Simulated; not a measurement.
# CuO, rocksalt type: one geometry, two states

An SCF can end in more than one state. Here CuO, rocksalt type, a structure type of another compound, with these elements put in, is run from each state found earlier: which lies lowest, and what else changes?

All numbers below are computed with an electronic-structure code (DFT, r2SCAN, plane waves, PAW).

### Step 1. The cell

Symmetry: Fm-3m, No. 225, cubic system. The conventional cell has a = 4.204 Å, b = 4.204 Å, c = 4.204 Å, α = 90.00°, β = 90.00°, γ = 90.00°. Around Cu (site symmetry m-3m) lie 6 O at 2.10 Å. O (site symmetry m-3m) is surrounded by 6 Cu at 2.10 Å.

Its coordinates follow in the input file.

The states: A, Cu1 up, Cu2 up, O3 up, O4 up (collinear spin); B, no atom with a moment over 0.3 μB (collinear spin). Each run reads its own saved solution as saved_state.

### Step 2. Run from state A

input.yaml

```yaml
crystal:
  lattice:
    - [4.20447647, 2.10223823, 2.10223823]
    - [2.10223823, 4.20447647, 2.10223823]
    - [2.10223823, 2.10223823, 4.20447647]
  atoms:
    - { symbol: Cu, position: [0.0, 0.0, 0.0], spin: 1.0 }
    - { symbol: Cu, position: [0.5, 0.5, 0.5], spin: 1.0 }
    - { symbol: O, position: [0.25, 0.25, 0.25] }
    - { symbol: O, position: [0.75, 0.75, 0.75] }
kpoints:
  mp_grid: { grid: [7, 7, 7], shift: [0, 0, 0] }
  band_path:
    path:
      - [0.0, 0.0, 0.0]
      - [0.5, 1.0, 0.5]
      - [0.875, 1.25, 0.875]
      - [1.125, 1.125, 0.75]
      - [0.0, 0.0, 0.0]
      - [1.0, 1.0, 1.0]
      - [1.0, 1.25, 0.75]
      - [0.5, 1.0, 0.5]
    npoints: 8
magnetization:
  spin_polarized: true
scf:
  occupations: { method: fermi_dirac, width: 0.0119 }
  lower_state_search: "off"
  max_iter: 200
hamiltonian:
  pseudopotentials: { kind: paw }
  xc: r2scan
basis:
  ecutwfc: 500
  fft_grid_basis: typed
output:
  forces: true
  stress: true
  eigenvalues: true
  bader: true
  populations: true
  elf: true
  write_potential: true
  volumetric_format: npy
  dos:
    e_range: [-12, 8]
    de: 0.05
    projected: { site_lists: { Cu: [Cu], O: [O] } }
checkpoint:
  read: saved_state
```

### Step 4. Run from state B

input.yaml, as its differences from that of step 2:

```diff
@@ -12,13 +12,2 @@
   mp_grid: { grid: [7, 7, 7], shift: [0, 0, 0] }
-  band_path:
-    path:
-      - [0.0, 0.0, 0.0]
-      - [0.5, 1.0, 0.5]
-      - [0.875, 1.25, 0.875]
-      - [1.125, 1.125, 0.75]
-      - [0.0, 0.0, 0.0]
-      - [1.0, 1.0, 1.0]
-      - [1.0, 1.25, 0.75]
-      - [0.5, 1.0, 0.5]
-    npoints: 8
 magnetization:
```

(Steps that only read results are left out.)

What does the calculation give? Wanted: for each run, free energy; largest site moment; size of the net moment; gap; pressure; largest force.

**Answer**, as computed:

| state | free energy (meV/atom) | largest site moment (μB) | size of the net moment (μB/cell) | gap (eV) | pressure (GPa) | largest force (eV/Å) | SCF cycles |
| --- | --- | --- | --- | --- | --- | --- | --- |
| A | 0.0 | 0.65 | 1.99 | metal | 0.1 | 0.00 | 10 |
| B | 26.6 | 0.00 | 0.00 | metal | -2.6 | 0.00 | 21 |

What this shows: State A wins by 26.6 meV per atom over B. At the same volume their pressures differ by 2.7 GPa, the state with the larger moments having the higher pressure, so it wants the larger volume. Every run converged, so convergence alone does not show that a state is the lowest.

Limits of this run: a 3d oxide or halide that comes out metallic without a U or exact exchange, which may be an insulator in nature; the k mesh is coarse for a cell without a gap.

Of two timed runs behind this (inputs of 4 atoms), the shorter needed 57 s of wall time and the longer 81 s, on one thread (processor not recorded). The program was a development build.
